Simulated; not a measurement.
# Piezoelectric tensor of MgTe

Method: DFT PBE, scalar-relativistic, plane waves, PAW. Settings: 420 eV plane-wave cutoff, Γ-centred 6×6×4 mesh, fixed occupations. No spin polarisation.

The cell, relaxed at this level:
```
CELL_PARAMETERS angstrom
4.47434 0.00000 0.00000
-2.23717 3.87489 0.00000
0.00000 0.00000 10.53890
ATOMIC_POSITIONS crystal
Mg 0.00000 0.50000 0.33333
Mg 0.50000 0.00000 0.00000
Mg 0.50000 0.50000 0.66667
Te 0.50000 0.50000 0.16667
Te 0.00000 0.50000 0.83333
Te 0.50000 0.00000 0.50000
```

The cell was found from a structure generator's guess, not taken from experiment. Spin–orbit coupling is left out, which matters for heavy elements.

(1) Give the relaxed-ion proper piezoelectric stress tensor e_iJ (C/m², Voigt columns xx yy zz yz xz xy).

(2) With the elastic constants (GPa, Voigt order)
C11 = 55.6, C12 = 25.1, C13 = 28.7, C22 = 55.6, C23 = 28.7, C33 = 75.8, C44 = 9.4, C55 = 9.4, C66 = 15.2 GPa; the others vanish.
find the strain coefficients d = e·C⁻¹ (pC/N).

Answers

(1)
```
x    0.000  0.000  0.000 -0.417  0.000  0.000
y    0.000  0.000  0.000  0.000  0.417  0.000
z    0.000  0.000  0.000  0.000  0.000  0.000
```
Signs follow the orientation of the cell as given.

(2)
```
x     0.0   0.0   0.0 -44.2   0.0   0.0
y     0.0   0.0   0.0   0.0  44.2   0.0
z     0.0   0.0   0.0   0.0   0.0   0.0
```

Cost: the PBE elastic-constant run behind this (6 atoms in its input) needed 5.8 min on 4 threads of Arm Neoverse V2, with a peak memory of 0.84 GiB. The command was `dft run input.yaml --threads 4 --pin off --max-ram 8192MiB --backend cpu --events-out ev --progress --plain --runs-dir out`. The host was shared with other jobs. The program was a development build.
